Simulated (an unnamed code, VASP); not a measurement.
# Si27HC26 (H_C): VASP beside the unnamed code, part 2 of 2

Wanted: the spread between two codes on one cell, functional and k mesh. The cell is taken from a series of runs on this material, whose earlier steps may have relaxed, scaled, displaced or heated it; both programs get it as it stands.

VASP 6.6.1 and the unnamed code.

So far. Step 3 (VASP: single point, PBEsol): The run ends at a pressure of 3.96 GPa, with forces up to 0.79 eV/Å.

### 5. VASP: single point, r2SCAN, pair 2

Level of this step: r2SCAN; plane waves and PAW (Si, C, H) (VASP).

A single point takes one fixed geometry, so differences don't come from the geometry; what else differs is listed under the comparison.

The input, INCAR:

```
SYSTEM = Si27HC26
PREC = Accurate
ENCUT = 580
EDIFF = 1E-06
NELM = 120
ISMEAR = 0
SIGMA = 0.01
LREAL = Auto
ALGO = Normal
METAGGA = R2SCAN
LASPH = .TRUE.
NELECT = 210
NBANDS = 144
LORBIT = 11
LWAVE = .FALSE.
LCHARG = .FALSE.
ISIF = 2
ISYM = 0
GGA_COMPAT = .FALSE.
EFERMI = MIDGAP
LMIXTAU = .TRUE.
KPAR = 4
```

The input, POSCAR:

```
Si27HC26
1.0
    0.0000000000      6.5348887282      6.5348887282
    6.5348887282      0.0000000000      6.5348887282
    6.5348887282      6.5348887282      0.0000000000
Si C H
27 26 1
Direct
    0.0002900616      0.9985385628      0.0000373642
    0.0022610844      0.0004887449      0.3325629682
    0.0004063754      0.9986384062      0.6686822739
    0.0023698715      0.3310168235      0.0019923819
    0.0035835650      0.3311671665      0.3327097111
    0.9992623313      0.3298876418      0.6688623563
    0.0004303349      0.6671823080      0.0001407826
    0.9992861263      0.6672976007      0.3314381231
    0.9993571118      0.6678114766      0.6693408487
    0.3328279620      0.0005616685      0.0019674662
    0.3329805384      0.0017516270      0.3327217962
    0.3316464099      0.9975205706      0.6688752604
    0.3330218730      0.3311954935      0.0032803906
    0.3269901887      0.3252019008      0.3268915041
    0.3215134211      0.3197840531      0.7043236009
    0.3316718080      0.6673005076      0.9990935646
    0.3214232887      0.7031497047      0.3211951436
    0.3313890032      0.6676683065      0.6692209337
    0.6689638080      0.9986512182      0.0001399112
    0.6690861387      0.9975411583      0.3314125847
    0.6695540516      0.9976324021      0.6693249769
    0.6690816144      0.3298861824      0.9990907082
    0.7050134433      0.3196566936      0.3211385407
    0.6694451889      0.3296132710      0.6692047747
    0.6695973973      0.6678291424      0.9991150442
    0.6694935183      0.6676897928      0.3311298827
    0.6673494441      0.6656091386      0.6671501134
    0.0840823383      0.0823016430      0.0838269863
    0.0841527009      0.0823510652      0.4176929229
    0.0839534526      0.0822033529      0.7508683257
    0.0841903663      0.4161776972      0.0838919156
    0.0838149203      0.4170507463      0.4186083460
    0.0831790805      0.4170509609      0.7487600944
    0.0839827660      0.7493137514      0.0837639918
    0.0831778202      0.7472312295      0.4185931185
    0.0839034673      0.7492834302      0.7508052203
    0.4179702014      0.0823694481      0.0839019882
    0.4188254196      0.0820434627      0.4186195981
    0.4187872303      0.0814633964      0.7487579797
    0.4188218324      0.4170478210      0.0837097273
    0.4188346411      0.4170777698      0.7482685631
    0.4188340168      0.7472704960      0.0829512679
    0.4188639257      0.7467400899      0.4185974361
    0.4176277860      0.7488718067      0.7504599847
    0.7510919929      0.0822071844      0.0837472204
    0.7490069793      0.0814482453      0.4185660716
    0.7510483004      0.0821345647      0.7508078733
    0.7490639659      0.4170739482      0.0829171790
    0.7485651748      0.4170843975      0.4185755625
    0.7506202599      0.4158821618      0.7504492305
    0.7510808124      0.7493023583      0.0836492881
    0.7506522569      0.7488966078      0.4174272963
    0.7506834507      0.7489616925      0.7504676264
    0.4063535408      0.4046675785      0.4073744524
```

The input, KPOINTS:

```
Points of the shifted mesh
8
Reciprocal
 0.2500000000  0.2500000000  0.2500000000 1
 0.2500000000  0.2500000000  0.7500000000 1
 0.2500000000  0.7500000000  0.2500000000 1
 0.2500000000  0.7500000000  0.7500000000 1
 0.7500000000  0.2500000000  0.2500000000 1
 0.7500000000  0.2500000000  0.7500000000 1
 0.7500000000  0.7500000000  0.2500000000 1
 0.7500000000  0.7500000000  0.7500000000 1
```

PAW data sets: Si, C and H (PBE family, release 64).

Command:

```bash
> mpirun -np 8 vasp_std
```

Numbers of over 12 decimals in the logs are rounded to 6 here.

What it wrote:

```text
[banner, memory and clock lines left out]
running    8 mpi-ranks, on    1 nodes
[...]
[... a notice as in an earlier step ...]

 [... a notice as in an earlier step ...]

 LDA part: xc-table for (None), standard interpolation
 POSCAR, INCAR and KPOINTS ok, starting setup
[...]
entering main loop
       N       E                     dE             d eps       ncg     rms          rms(c)
DAV:   1     0.547016402883E+03    0.54702E+03   -0.10532E+05  2304   0.148E+03
DAV:   2    -0.539520414467E+03   -0.10865E+04   -0.10231E+04  2848   0.250E+02
DAV:   3    -0.615405253616E+03   -0.75885E+02   -0.75076E+02  2784   0.617E+01
DAV:   4    -0.617042297370E+03   -0.16370E+01   -0.16305E+01  2808   0.100E+01
DAV:   5    -0.617083275276E+03   -0.40978E-01   -0.40935E-01  2776   0.154E+00BRMIX: very serious problems
 the old and the new charge density differ
 old charge density:   213.00000 new  210.00000
BRMIX: very serious problems
 the old and the new charge density differ
 old charge density:   213.00000 new  210.00000
BRMIX: very serious problems
 the old and the new charge density differ
 old charge density:   213.00000 new  210.00000
BRMIX: very serious problems
 the old and the new charge density differ
 old charge density:   213.00000 new  210.00000
    0.474E+01
DAV:   6    -0.557482739468E+03    0.59601E+02   -0.14224E+02  2640   0.237E+01    0.267E+01
DAV:   7    -0.530850300063E+03    0.26632E+02   -0.10559E+01  2776   0.859E+00    0.106E+01
DAV:   8    -0.535230301016E+03   -0.43800E+01   -0.13504E+01  2568   0.898E+00    0.621E+00
DAV:   9    -0.536693007460E+03   -0.14627E+01   -0.31174E+00  2552   0.517E+00    0.223E+00
[...]
DAV:  28    -0.538265253481E+03    0.10272E-03   -0.24287E-04  2688   0.381E-02    0.778E-02
DAV:  29    -0.538265242834E+03    0.10647E-04   -0.19238E-05  2864   0.121E-02    0.583E-02
DAV:  30    -0.538265242425E+03    0.40928E-06   -0.70944E-07  1392   0.204E-03
   1 F= -.53826524E+03 E0= -.53826524E+03  d E =0.000000E+00
```

Parts of OUTCAR (step 5):

```text
  Total      -31.6506116    -31.6591459    -31.6239086     -1.3397213     -1.2873965     -1.2667924
  in kB      -90.8548470    -90.8793452    -90.7781948     -3.8457449     -3.6955434     -3.6363983
  external PRESSURE =     -90.8374623 kB  Pullay stress =       0.0000000 kB

 POSITION                                       TOTAL-FORCE (eV/Angst)
 -----------------------------------------------------------------------------------
      6.52558      0.00214      6.52723        -0.000457      0.008290     -0.004283
      2.17646      2.18804      0.01797        -0.001124      0.004973      0.011670
     10.89576      4.37242      6.52865        -0.001143      0.001256      0.001100
      2.17618      0.02851      2.17864         0.005088      0.005544      0.000931
      4.33836      2.19764      2.18756         0.005966     -0.016894     -0.013136
      6.52672     10.90101      8.68585        -0.002953      0.000844      0.013892
      4.36088      0.00373      4.36277         0.001660      0.005436     -0.001100
      6.52663      8.69613     10.89094        -0.005811      0.009574      0.006620
      8.73814     10.90476     10.89476        -0.012938      0.008586      0.008277
      0.01653      2.18785      2.17866         0.010464      0.007260     -0.003630
      2.18575      4.35029      2.18744        -0.014413      0.003392     -0.012173
     10.88971      6.53830      8.68596         0.002034     -0.006558      0.011461
      2.18576      2.19770      4.34059        -0.013059     -0.017692      0.000293
      4.26136      4.27304      4.26200         0.002607      0.000746      0.002537
[...]
-----------------------------------------------------------------------------------
    total drift:                                0.017967     -0.015941      0.019562

  FREE ENERGIE OF THE ION-ELECTRON SYSTEM (eV)
  ---------------------------------------------------
  free  energy   TOTEN  =      -538.2652424246 eV

  energy  without entropy=     -538.2652424246  energy(sigma->0) =     -538.26524242

[... 1 further part left out ...]
```

The run ends at a pressure of -9.08 GPa, with forces up to 0.025 eV/Å.

### 6. The unnamed code: single point, r2SCAN, pair 2

The same cell, functional and mesh now go to the unnamed code.

The cell is taken from a series of runs on this material, whose earlier steps may have relaxed, scaled, displaced or heated it; both programs get it as it stands.

The input, input.yaml:

```yaml
crystal:
  checkpoint: "../qp3.relax.run"
  host: checkpoint
total_charge: 3
basis:
  ecutwfc: 500
  xc_grid: 2
hamiltonian:
  xc: r2scan
  pseudopotentials: { kind: paw, paw: { folder: soft_1 } }
kpoints:
  mp_grid: { grid: [2, 2, 2], shift: [0.5, 0.5, 0.5] }
scf:
  occupations: { method: fixed }
  max_iter: 100
output:
  forces: true
  eigenvalues: true
  charged_corrections:
    epsilon: 7.06
    static_epsilon: 10.43
    defect_position: [0.416667, 0.416667, 0.416667]
  eigenstates: { localisation: true }
  populations: true
checkpoint:
  read: "../qp3.relax.run"
  write: "../qp3.point.run"
  compress: false
  write_wavefunctions: false
  write_every: 100000
```

Command:

```bash
> dft run input.yaml --threads 4 --pin off --max-ram 7536MiB --backend cpu --events-out ev --progress --plain --runs-dir out
```

What it wrote:

```text
[...]
Crystal: 54 atoms, lattice volume = 558.142 Å³
Basis set: ecut = 500 eV, 14163 PW (Γ), exchange–correlation on 144×144×144 points (8 copies of the dense FFT grid, shifted against one another)
Bands: 159, of which v1, the nominal top of the filled ones, is band 105 counted from 1 (104 counted from 0)
Symmetry: 1 space group operations
[...]
k-points: 4 of 8 (time reversal used)
[...]
--- Löwdin populations: 54 sites ---
  site symbol       q [e]
     0     Si      2.9069
     1      C      4.9466
     2     Si      2.9120
     3      C      4.9460
     4     Si      2.9064
     5      C      4.9503
     6     Si      2.9121
     7      C      4.9460
[...]
50     Si      2.8950
    51      C      4.9448
    52     Si      2.9050
    53      C      4.9444
  spilling = 0.009961 (of n_electrons = 210.000000)
[key lines of the parts left out:]
SCF converged after 2 iterations
Free energy (F): -23857.155511 eV
Fermi energy:    9.055068 eV
```

Run time: 15 s. Hardware: 4 threads of Intel Xeon Platinum 8259CL at 2.50GHz (Skylake/Cascade Lake), shared host; peak memory 2.4 GiB.

### 7. Differences

What differs besides the data sets and the points named for the pairs above, as far as they apply: VASP keeps PBE cores, the unnamed code makes them for the functional; fixed occupations in the unnamed code, narrow Gaussian smearing in VASP; the cutoff is 500 eV in the unnamed code and 580 eV in VASP (PREC = Accurate, projectors in real space). Total energies have different zeros and are not compared.

The two programs side by side:

| quantity | unnamed code | VASP | difference |
| --- | --- | --- | --- |
| gap on the k mesh (eV) | 1.853 | 1.841 | +0.012 |

The largest component of a force difference here is 14 meV/Å. A gap on the mesh is an upper bound, since the band edges may lie between its points. VASP's last cycles still show a density residual of 6e-03, so its state may not be settled. The cell carries a charge of +3 e against a uniform background, so its pressure also hangs on how the neutralising background is counted, and in a defect's cell a gap may be the spacing between its levels.

### 8. VASP: single point, r2SCAN, pair 3

With cell and atoms fixed, the geometry can't cause a difference; cores, projectors, grids and the points listed under the comparison can.

INCAR, as its differences from that of step 5:

```diff
@@ -11,3 +11,3 @@
 LASPH = .TRUE.
-NELECT = 210
+NELECT = 212
 NBANDS = 144
```

The input, POSCAR:

```
Si27HC26
1.0
    0.0000000000      6.5348887282      6.5348887282
    6.5348887282      0.0000000000      6.5348887282
    6.5348887282      6.5348887282      0.0000000000
Si C H
27 26 1
Direct
    0.9967248295      0.9974484411      0.0026659597
    0.9991329559      0.9999137428      0.3334952840
    0.9967045374      0.9974179942      0.6692706208
    0.0005186700      0.3310117876      0.0000906989
    0.0003708679      0.3310206533      0.3345196199
    0.9916987141      0.3301740857      0.6721160354
    0.9983317260      0.6652060291      0.0012721696
    0.9986517942      0.6639760091      0.3350503710
    0.9987165443      0.6640159537      0.6683266774
    0.3302402028      0.0013488924      0.0000522280
    0.3302751744      0.0011873691      0.3344965351
    0.3295327030      0.9922795531      0.6721365337
    0.3305549387      0.3313681065      0.0021097968
    0.3223870301      0.3230615561      0.3525498754
    0.3226567354      0.3232972085      0.6674740679
    0.3301402276      0.6632994831      0.0040535093
    0.3355585587      0.6865130490      0.3220038273
    0.3302007716      0.6632612427      0.6685716070
    0.6644580965      0.9990334739      0.0012890687
    0.6633257009      0.9992737152      0.3350570287
    0.6633492078      0.9993137162      0.6683222431
    0.6626261708      0.3307959559      0.0040919538
    0.6855414031      0.3363161688      0.3221564044
    0.6626168341      0.3308134083      0.6686154671
    0.6671397660      0.6678444501      0.9974371681
    0.6670704361      0.6677763957      0.3336397837
    0.6635437749      0.6640729577      0.6692378007
    0.0809029828      0.0816772172      0.0849236354
    0.0808606114      0.0816599969      0.4186461579
    0.0795874803      0.0802184640      0.7531805609
    0.0815963010      0.4151052314      0.0847564937
    0.0759070504      0.4145872354      0.4228386276
    0.0759886927      0.4146493934      0.7527203185
    0.0810474470      0.7475558701      0.0860854170
    0.0874344943      0.7441514151      0.4171958622
    0.0810509645      0.7475374500      0.7514105371
    0.4142799227      0.0824132756      0.0847668837
    0.4138766061      0.0766485186      0.4228118673
    0.4139575433      0.0766631085      0.7527380911
    0.4129564611      0.4136659700      0.0949583694
    0.4130200200      0.4137913535      0.7447074169
    0.4165341499      0.7515127006      0.0794504973
    0.4164776452      0.7514455295      0.4186317404
    0.4138742529      0.7433370826      0.7544550542
    0.7468507027      0.0817013862      0.0861324596
    0.7434719100      0.0881119868      0.4172146165
    0.7468279837      0.0817162034      0.7514472530
    0.7506588973      0.4172521639      0.0795472350
    0.7505645420      0.4172213711      0.4186716941
    0.7427317423      0.4144299380      0.7544885343
    0.7483392935      0.7490702411      0.0843826505
    0.7490124654      0.7496184096      0.4191835131
    0.7490681968      0.7496793639      0.7482570044
    0.4926078751      0.4940428234      0.3392585112
```

KPOINTS is that of step 5.

Command:

```bash
> mpirun -np 8 vasp_std
```

What it wrote:

```text
[... set-up lines as in an earlier step ...]
 entering main loop
       N       E                     dE             d eps       ncg     rms          rms(c)
DAV:   1     0.578217351036E+03    0.57822E+03   -0.10663E+05  2304   0.150E+03
DAV:   2    -0.518915918124E+03   -0.10971E+04   -0.10375E+04  2808   0.252E+02
DAV:   3    -0.597408435106E+03   -0.78493E+02   -0.77631E+02  2776   0.626E+01
DAV:   4    -0.599149303219E+03   -0.17409E+01   -0.17336E+01  2800   0.102E+01
DAV:   5    -0.599192847734E+03   -0.43545E-01   -0.43496E-01  2752   0.156E+00BRMIX: very serious problems
 the old and the new charge density differ
 old charge density:   213.00000 new  212.00000
BRMIX: very serious problems
 the old and the new charge density differ
 old charge density:   213.00000 new  212.00000
BRMIX: very serious problems
 the old and the new charge density differ
 old charge density:   213.00000 new  212.00000
BRMIX: very serious problems
 the old and the new charge density differ
 old charge density:   213.00000 new  212.00000
    0.472E+01
DAV:   6    -0.539153000658E+03    0.60040E+02   -0.14518E+02  2656   0.238E+01    0.267E+01
DAV:   7    -0.513002922645E+03    0.26150E+02   -0.10659E+01  2688   0.841E+00    0.108E+01
DAV:   8    -0.516855459567E+03   -0.38525E+01   -0.13303E+01  2584   0.894E+00    0.608E+00
DAV:   9    -0.518675405100E+03   -0.18199E+01   -0.32057E+00  2544   0.529E+00    0.203E+00
[...]
DAV:  21    -0.520086017800E+03   -0.19996E-03   -0.70233E-05  2600   0.287E-02    0.508E-02
DAV:  22    -0.520086033553E+03   -0.15753E-04   -0.30570E-05  2672   0.175E-02    0.242E-02
DAV:  23    -0.520086033536E+03    0.17193E-07   -0.87316E-06  2712   0.808E-03
   1 F= -.52008603E+03 E0= -.52008603E+03  d E =0.000000E+00
```

Parts of OUTCAR (step 8):

```text
  Total      -14.5293376    -14.5293693     -1.8088066     -2.8502096     -0.3320128     -0.1802723
  in kB      -41.7072745    -41.7073656     -5.1922803     -8.1816858     -0.9530612     -0.5174818
  external PRESSURE =     -29.5356402 kB  Pullay stress =       0.0000000 kB

 POSITION                                       TOTAL-FORCE (eV/Angst)
 -----------------------------------------------------------------------------------
      6.53564      6.53091     13.03170         0.002127      0.006717     -0.004873
      8.71368      8.70858     13.06355        -0.009074     -0.002870      0.003983
     10.89162     10.88696     13.03137        -0.005034     -0.001614     -0.000138
      2.16372      0.00398      2.16651        -0.005502      0.002127     -0.000071
      4.34923      2.18847      2.16561        -0.000835      0.004153      0.002086
      6.54985     10.87284      8.63829         0.004504     -0.002155     -0.016468
      4.35536      6.53230     10.87103         0.000120     -0.003736      0.000649
      6.52853      8.71560     10.86509        -0.001529     -0.005207      0.002942
      8.70671     10.89394     10.86577        -0.000824     -0.005970     -0.002095
      0.00916      2.15842      2.16690        -0.005527     -0.001134     -0.002822
      2.19366      4.34421      2.16607         0.007080      0.002533     -0.002827
     10.87677      6.54580      8.63790         0.000912      0.001598     -0.006429
      2.17924      2.17393      4.32559        -0.004198      0.002559     -0.005856
      4.41505      4.41064      4.21793        -0.000798      0.001359     -0.011197
[...]
-----------------------------------------------------------------------------------
    total drift:                               -0.001714     -0.010237     -0.008991

  FREE ENERGIE OF THE ION-ELECTRON SYSTEM (eV)
  ---------------------------------------------------
  free  energy   TOTEN  =      -520.0860335360 eV

  energy  without entropy=     -520.0860335360  energy(sigma->0) =     -520.08603354

[... 1 part as in an earlier step ...]
```

The run ends at a pressure of -2.95 GPa, with forces up to 0.035 eV/Å.

### 9. The unnamed code: single point, r2SCAN, pair 3

The same cell, functional and mesh now go to the unnamed code.

The cell is taken from a series of runs on this material, whose earlier steps may have relaxed, scaled, displaced or heated it; both programs get it as it stands.

input.yaml, the sections that differ from step 6:

```yaml
crystal:
  checkpoint: "../qp1.relax.run"
  host: checkpoint
total_charge: 1
output:
  forces: true
  eigenvalues: true
  charged_corrections:
    epsilon: 7.06
    static_epsilon: 10.43
    defect_position: [0.416667, 0.416667, 0.416667]
  eigenstates: { localisation: true }
  populations: true
  band_densities: [{ bands: [v1, v1] }, { bands: [c1, c1] }]
  write_density: true
  write_potential: true
  volumetric_format: npy
checkpoint:
  read: "../qp1.relax.run"
  write: "../qp1.point.run"
  compress: false
  write_wavefunctions: false
  write_every: 100000
# basis, hamiltonian, kpoints, scf: as in step 6
```

Command:

```bash
> dft run input.yaml --threads 4 --pin off --max-ram 7536MiB --backend cpu --events-out ev --progress --plain --runs-dir out
```

What it wrote:

```text
[...]
Crystal: 54 atoms, lattice volume = 558.142 Å³
Basis set: ecut = 500 eV, 14163 PW (Γ), exchange–correlation on 144×144×144 points (8 copies of the dense FFT grid, shifted against one another)
Bands: 160, of which v1, the nominal top of the filled ones, is band 106 counted from 1 (105 counted from 0)
Symmetry: 1 space group operations
[...]
k-points: 4 of 8 (time reversal used)
[...]
6     Si      2.9286
     7      C      4.9630
[...]
50     Si      2.9275
    51      C      4.9599
    52     Si      2.9328
    53      C      4.9603
  spilling = 0.010136 (of n_electrons = 212.000000)
--- Band densities, each state counted as filled ---
  window                                       electrons  max residual (eV)  cut levels
  bands: [v1, v1]                               2.000000             3.4e-9           0
  bands: [c1, c1]                               2.000000             4.2e-5           0
[key lines of the parts left out:]
SCF converged after 2 iterations
Free energy (F): -23836.272274 eV
Fermi energy:    9.889412 eV
```

Wall time 17 s (4 threads of Intel Xeon Platinum 8259CL at 2.50GHz (Skylake/Cascade Lake), shared host); peak memory 2.4 GiB.

### 10. Comparison

Both answers:

| quantity | unnamed code | VASP | difference |
| --- | --- | --- | --- |
| gap on the k mesh (eV) | 1.209 | 1.206 | +0.003 |

The largest component of a force difference here is 16 meV/Å. A gap on the mesh is an upper bound, since the band edges may lie between its points. VASP's last cycles still show a density residual of 2e-03, so its state may not be settled. The cell carries a charge of +1 e against a uniform background, so its pressure also hangs on how the neutralising background is counted, and in a defect's cell a gap may be the spacing between its levels.

### 11. Results

```
r.m.s. force difference (single point, PBEsol)                 : 2.9 meV/Å
difference in gap on the k mesh (single point, r2SCAN, pair 2) : 0.012 eV
difference in gap on the k mesh (single point, r2SCAN, pair 3) : 0.0030 eV
```

What this shows: The r.m.s. force difference is 2.9 meV/Å (single point, PBEsol), within the 12 meV/Å picked in this series as the mark of a large difference. How closely two codes agree says nothing of how well the functional describes the real material.

[Lines on the potential files, build, host, timing and source positions are cut from VASP's logs without a mark.]

[Logs are printed without paths, hosts, clocks, repeated set-up lines and the standing remarks that a program may print on its own settings, such as how far it seeks lower states.]

[Hosts, paths, dates, database ids (printed as entryN), source tags and the programs' standing remarks are cut or masked in the printed files.]

[VASP runs that did not converge can be left out without a line of their own.]
